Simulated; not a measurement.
# CoN: equation of state, part 2 of 2

How stiff is CoN, and at what volume does the pressure vanish? The cell is scaled evenly, atoms carried along, and solved with LAPW, PAW and all-electron datasets made for the crystal.

DFT PBE; a cell built from a prototype (rocksalt type), not taken from measurement. «Crystal datasets» are all-electron PAW datasets made for this crystal. Earlier steps stand in the parts before.

**7. Volume × 1.02, LAPW**

File input.yaml:

```yaml
crystal:
  lattice:
    - [0.0, 2.0138835484, 2.0138835484]
    - [2.0138835484, 0.0, 2.0138835484]
    - [2.0138835484, 2.0138835484, 0.0]
  atoms:
    - { symbol: Co, position: [0.0, 0.0, 0.0], spin: 2.0 }
    - { symbol: "N", position: [0.5, 0.5, 0.5] }
magnetization:
  spin_polarized: true
kpoints:
  mp_grid: { grid: [14, 14, 14] }
scf:
  occupations: { method: fermi_dirac, width: 0.08 }
hamiltonian:
  xc: pbe
  pseudopotentials: { kind: all_electron, lapw: { basis_error: 0.001 } }
output:
  forces: true
  stress: true
  eigenvalues: true
```

What it wrote (excerpt; [...] marks lines left out):

```text
LAPW: plane waves up to 10.134 Å⁻¹, error target 1.0e-3 eV per atom; small_component_spin mean_spin; N in spheres of 0.891 Å, 7 of its electrons in bands, Dirac shells []; Co in spheres of 1.123 Å, 17 of its electrons in bands, Dirac shells []
[...]
Pseudopotentials: kind: all_electron
Pseudopotential: Co, LAPW, valence charge 17, Koelling and Harmon's equation, gaussian nucleus
Pseudopotential: N, LAPW, valence charge 7, Koelling and Harmon's equation, gaussian nucleus
Functional definition: PBE
[...]
Crystal: 2 atoms, lattice volume = 16.336 Å³
Basis set: ecut = 391.2575461001983 eV, 283 PW (Γ), exchange–correlation at level 2
Bands: 17, of which v1, the nominal top of the filled ones, is band 12 counted from 1 (11 counted from 0)
Symmetry: 48 space group operations
Space group: Fm-3m (ITA 225), of the structure as read, at distance tolerance 2.5e-5 Å
[...]
Absolute magnetization: 0.1934 μB (∫|ρ↑−ρ↓|)
Spin contamination: 0.0005 ħ² per cell (⟨S²⟩ above its minimum at these occupations)
Per-site moments (μB) at R_I (Å): [(0.15856841618337114, 1.1226746035369306), (0.029683447400211893, 0.8912089148538657)]
Free energy (F): -39406.742234 eV
[...]
E sigma→0 (E₀):  -39406.714507 eV
Entropy (-TS):   -0.055453 eV (-27.727 meV/atom)
Fermi energy:    17.340696 eV
[...]
--- Forces (eV/Å), atoms counted from 1 ---
  atom   1  Co     0.00000000    -0.00000000    -0.00000000
  atom   2  N     -0.00000000     0.00000000     0.00000000
[...]
--- Stress (GPa, compression-positive) ---
       -5.715764      -0.000000       0.000000
       -0.000000      -5.715764      -0.000000
        0.000000      -0.000000      -5.715764
  P = ⅓ Tr σ = -5.7158 GPa (-57.158 kbar)
--- Band table (eV; the first three rows and the last of 208) ---
  k-point 0 ↑: bands = ["-360.1567", "-77.9763", "-41.2379", "-41.2379", "-41.2379", "-0.4053", "15.1487", "15.1487", "15.1487", "15.6327", "15.6327", "16.2633", "16.2633", "16.2633", "24.1471", "35.0095", "37.0511"]
[...]
```

Run time: 77 s. Hardware: 1 thread, shared host.

Read from it: pressure -5.72 GPa; no gap; spin moments Co1 0.16, N2 0.03 μB.

**8. Volume × 1.02, PAW**

Changes to input.yaml since step 7:

```diff
@@ -16,3 +16,3 @@
   xc: pbe
-  pseudopotentials: { kind: all_electron, lapw: { basis_error: 0.001 } }
+  pseudopotentials: { kind: paw }
 output:
@@ -21 +21,2 @@
   eigenvalues: true
+  efg: { contact_densities: true }
```

What it wrote (excerpt; [...] marks lines left out):

```text
[...]
[... 4 set-up lines as earlier in the session ...]
[...]
Crystal: 2 atoms, lattice volume = 16.336 Å³
Basis set: ecut = 420 eV, 331 PW (Γ), exchange–correlation on 40×40×40 points (8 copies of the dense FFT grid, shifted against one another)
Bands: 16, of which v1, the nominal top of the filled ones, is band 11 counted from 1 (10 counted from 0)
[... 2 set-up lines as earlier in the session ...]
Magnetic group: BNS 225.116 (UNI 1618), of the structure as read, at distance tolerance 2.5e-5 Å
k-points: 104 of 2744
[...]
Starting moments: Σ|m| = 2 μB on 1 of 2 sites
[...]
--- Stress (GPa, compression-positive) ---
       -5.640454       0.000000      -0.000000
       -0.000000      -5.640454       0.000000
       -0.000000      -0.000000      -5.640454
  P = ⅓ Tr σ = -5.6405 GPa (-56.405 kbar)
--- PAW observables at the nuclei: V_zz in 10²¹ V/m², potentials from the cell's mean, atoms counted from 1 ---
  atom   1  Co V_zz =    -0.000000   η = 0.0000   by run symmetry: forbidden
            electrostatic potential = -3390.924796 V   contact ρ = 114683.318842 e/Å³   contact ρ_s (e/Å³): all electrons +0.157938, valence +0.521782
  atom   2  N  V_zz =    +0.000000   η = 0.0000   by run symmetry: forbidden
            electrostatic potential = -521.673717 V   contact ρ = 1415.411193 e/Å³   contact ρ_s (e/Å³): all electrons +0.059596, valence +0.092674
--- Band table (eV; the first three rows and the last of 208) ---
  k-point 0 ↑: bands = ["-78.2938", "-41.5533", "-41.5533", "-41.5533", "-0.7445", "14.8330", "14.8330", "14.8330", "15.3115", "15.3115", "15.9439", "15.9439", "15.9439", "23.7946", "34.6800", "36.7235"]
[...]
```

Run time: 12 s. Hardware: 1 thread, shared host.

This run gives: pressure -5.64 GPa; no gap; spin moments Co1 0.14, N2 0.03 μB.

**9. Volume × 1.04, LAPW**

File input.yaml:

```yaml
crystal:
  lattice:
    - [0.0, 2.0269610808, 2.0269610808]
    - [2.0269610808, 0.0, 2.0269610808]
    - [2.0269610808, 2.0269610808, 0.0]
  atoms:
    - { symbol: Co, position: [0.0, 0.0, 0.0], spin: 2.0 }
    - { symbol: "N", position: [0.5, 0.5, 0.5] }
magnetization:
  spin_polarized: true
kpoints:
  mp_grid: { grid: [14, 14, 14] }
scf:
  occupations: { method: fermi_dirac, width: 0.08 }
hamiltonian:
  xc: pbe
  pseudopotentials: { kind: all_electron, lapw: { basis_error: 0.001 } }
output:
  forces: true
  stress: true
  eigenvalues: true
```

What it wrote (excerpt; [...] marks lines left out):

```text
LAPW: plane waves up to 10.065 Å⁻¹, error target 1.0e-3 eV per atom; small_component_spin mean_spin; N in spheres of 0.898 Å, 7 of its electrons in bands, Dirac shells []; Co in spheres of 1.129 Å, 17 of its electrons in bands, Dirac shells []
[...]
[... 4 set-up lines as earlier in the session ...]
[...]
Crystal: 2 atoms, lattice volume = 16.656 Å³
Basis set: ecut = 385.9620829570919 eV, 283 PW (Γ), exchange–correlation at level 2
Bands: 17, of which v1, the nominal top of the filled ones, is band 12 counted from 1 (11 counted from 0)
[... 1 set-up line as earlier in the session ...]
Space group: Fm-3m (ITA 225), of the structure as read, at distance tolerance 2.6e-5 Å
[...]
Absolute magnetization: 0.2316 μB (∫|ρ↑−ρ↓|)
Spin contamination: 0.0007 ħ² per cell (⟨S²⟩ above its minimum at these occupations)
Per-site moments (μB) at R_I (Å): [(0.19140150436519576, 1.12939145632952), (0.03432153192148979, 0.8975695942664063)]
Free energy (F): -39406.725689 eV
[...]
E sigma→0 (E₀):  -39406.697490 eV
Entropy (-TS):   -0.056399 eV (-28.199 meV/atom)
Fermi energy:    16.902515 eV
[...]
--- Forces (eV/Å), atoms counted from 1 ---
  atom   1  Co    -0.00000000     0.00000000    -0.00000000
  atom   2  N      0.00000000    -0.00000000    -0.00000000
[...]
--- Stress (GPa, compression-positive) ---
      -10.733849      -0.000000      -0.000000
       -0.000000     -10.733849      -0.000000
       -0.000000      -0.000000     -10.733849
  P = ⅓ Tr σ = -10.7338 GPa (-107.338 kbar)
--- Band table (eV; the first three rows and the last of 208) ---
  k-point 0 ↑: bands = ["-360.5957", "-78.4074", "-41.6692", "-41.6692", "-41.6692", "-0.6596", "14.7520", "14.7520", "14.7520", "15.2221", "15.2221", "15.8542", "15.8542", "15.8542", "23.4715", "34.5075", "36.4305"]
[...]
```

It took 79 s on 1 thread, shared host.

Result: pressure -10.73 GPa; no gap; spin moments Co1 0.19, N2 0.03 μB.

**10. Volume × 1.04, PAW**

Changes to input.yaml since step 9:

```diff
@@ -16,3 +16,3 @@
   xc: pbe
-  pseudopotentials: { kind: all_electron, lapw: { basis_error: 0.001 } }
+  pseudopotentials: { kind: paw }
 output:
@@ -21 +21,2 @@
   eigenvalues: true
+  efg: { contact_densities: true }
```

What it wrote (excerpt; [...] marks lines left out):

```text
[...]
[... 4 set-up lines as earlier in the session ...]
[...]
Crystal: 2 atoms, lattice volume = 16.656 Å³
Basis set: ecut = 420 eV, 331 PW (Γ), exchange–correlation on 40×40×40 points (8 copies of the dense FFT grid, shifted against one another)
Bands: 16, of which v1, the nominal top of the filled ones, is band 11 counted from 1 (10 counted from 0)
[... 2 set-up lines as earlier in the session ...]
Magnetic group: BNS 225.116 (UNI 1618), of the structure as read, at distance tolerance 2.6e-5 Å
k-points: 104 of 2744
[...]
Starting moments: Σ|m| = 2 μB on 1 of 2 sites
[...]
--- Stress (GPa, compression-positive) ---
      -10.665959       0.000000      -0.000000
        0.000000     -10.665959      -0.000000
        0.000000       0.000000     -10.665959
  P = ⅓ Tr σ = -10.6660 GPa (-106.660 kbar)
--- PAW observables at the nuclei: V_zz in 10²¹ V/m², potentials from the cell's mean, atoms counted from 1 ---
  atom   1  Co V_zz =    +0.000000   η = 0.0000   by run symmetry: forbidden
            electrostatic potential = -3390.481938 V   contact ρ = 114682.826754 e/Å³   contact ρ_s (e/Å³): all electrons +0.182164, valence +0.631787
  atom   2  N  V_zz =    +0.000000   η = 0.0000   by run symmetry: forbidden
            electrostatic potential = -521.240940 V   contact ρ = 1415.574476 e/Å³   contact ρ_s (e/Å³): all electrons +0.079860, valence +0.118472
--- Band table (eV; the first three rows and the last of 208) ---
  k-point 0 ↑: bands = ["-78.7204", "-41.9802", "-41.9802", "-41.9802", "-0.9922", "14.4411", "14.4411", "14.4411", "14.9058", "14.9058", "15.5404", "15.5404", "15.5404", "23.1268", "34.1848", "36.1093"]
[...]
```

It took 13 s on 1 thread, shared host.

Result: pressure -10.67 GPa; no gap; spin moments Co1 0.18, N2 0.03 μB.

**11. Volume × 1.04, crystal datasets**

Changes to input.yaml since step 10:

```diff
@@ -16,3 +16,3 @@
   xc: pbe
-  pseudopotentials: { kind: paw }
+  pseudopotentials: { kind: all_electron, datasets: crystal }
 output:
```

What it wrote (excerpt; [...] marks lines left out):

```text
[...]
[... 1 set-up line as earlier in the session ...]
Pseudopotential: Co, paw, valence charge 17, recommended cutoff 440 eV (normal), Koelling and Harmon's equation, gaussian nucleus
Pseudopotential: N, paw, valence charge 5, recommended cutoff 440 eV (normal), Koelling and Harmon's equation, gaussian nucleus
[... 1 set-up line as earlier in the session ...]
[...]
a search for the magnetic state begins, with frozen cores and fixed partial waves. It gives no result and prints no iterations
the search for the magnetic state of this step took 15 SCF iterations with frozen cores. It stayed in its first state, in which the spheres begin
Crystal: 2 atoms, lattice volume = 16.656 Å³
Basis set: ecut = 440 eV, 339 PW (Γ), exchange–correlation on 40×40×40 points (8 copies of the dense FFT grid, shifted against one another)
Bands: 16, of which v1, the nominal top of the filled ones, is band 11 counted from 1 (10 counted from 0)
[...]
--- Stress (GPa, compression-positive) ---
      -10.737142      -0.000000      -0.000000
        0.000000     -10.737142       0.000000
        0.000000       0.000000     -10.737142
  P = ⅓ Tr σ = -10.7371 GPa (-107.371 kbar)
--- PAW observables at the nuclei: V_zz in 10²¹ V/m², potentials from the cell's mean, atoms counted from 1 ---
  atom   1  Co V_zz =    +0.000000   η = 0.0000   by run symmetry: forbidden
            electrostatic potential = -3390.401638 V   contact ρ = 114746.910667 e/Å³   contact ρ_s (e/Å³): all electrons +0.188526, valence +0.838633
  atom   2  N  V_zz =    -0.000000   η = 0.0000   by run symmetry: forbidden
            electrostatic potential = -521.299304 V   contact ρ = 1415.842148 e/Å³   contact ρ_s (e/Å³): all electrons +0.080765, valence +0.127210
--- Band table (eV; the first three rows and the last of 208) ---
  k-point 0 ↑: bands = ["-78.4074", "-41.6692", "-41.6692", "-41.6692", "-0.6596", "14.7520", "14.7520", "14.7520", "15.2221", "15.2221", "15.8541", "15.8541", "15.8541", "23.4716"]
[...]
```

Wall time 52 s (1 thread, shared host).

In short: pressure -10.74 GPa; no gap; spin moments Co1 0.18, N2 0.03 μB.

**12. Fits**

The rows at scale 1 come from earlier runs of the unscaled cell with the same settings.

| method | volume (Å³/atom) | F above the lowest (meV/atom) | pressure (GPa) | moment Co1 (μB) |
| --- | --- | --- | --- | --- |
| LAPW | 7.687 | 12.7 | 13.30 | 0.04 |
| LAPW | 7.847 | 3.0 | 6.23 | 0.09 |
| LAPW | 8.008 | 0.0 | -0.08 | 0.13 |
| LAPW | 8.168 | 3.0 | -5.72 | 0.16 |
| LAPW | 8.328 | 11.2 | -10.73 | 0.19 |
| PAW | 7.687 | 12.9 | 13.43 | 0.00 |
| PAW | 7.847 | 3.1 | 6.34 | 0.07 |
| PAW | 8.008 | 0.0 | 0.01 | 0.11 |
| PAW | 8.168 | 2.9 | -5.64 | 0.14 |
| PAW | 8.328 | 11.1 | -10.67 | 0.18 |
| crystal datasets | 7.687 | – | 13.30 | 0.04 |
| crystal datasets | 8.008 | – | -0.09 | 0.12 |
| crystal datasets | 8.328 | – | -10.74 | 0.18 |

**13. What came out**

This closing draws on all 2 parts.

| quantity | value |
| --- | --- |
| equilibrium volume (LAPW) | 8.005 Å³/atom |
| bulk modulus (LAPW) | 298 GPa |
| its pressure derivative (LAPW) | 4.7 |
| equilibrium volume (PAW) | 8.008 Å³/atom |
| bulk modulus (PAW) | 299 GPa |
| its pressure derivative (PAW) | 4.7 |

What this shows: By LAPW, the pressure vanishes at 8.01 Å³/atom (less than 0.1 % from the starting cell) and the bulk modulus there is 298 GPa (Birch-Murnaghan, third order). PAW's volume lies +0.03 % and its modulus +0.1 % from LAPW's. The moment on Co1 goes from 0.04 to 0.19 μB as the cell expands. No thermal or zero-point expansion is included. The magnetic state is the one reached from the start moments in this cell; it needn't be the ground state.
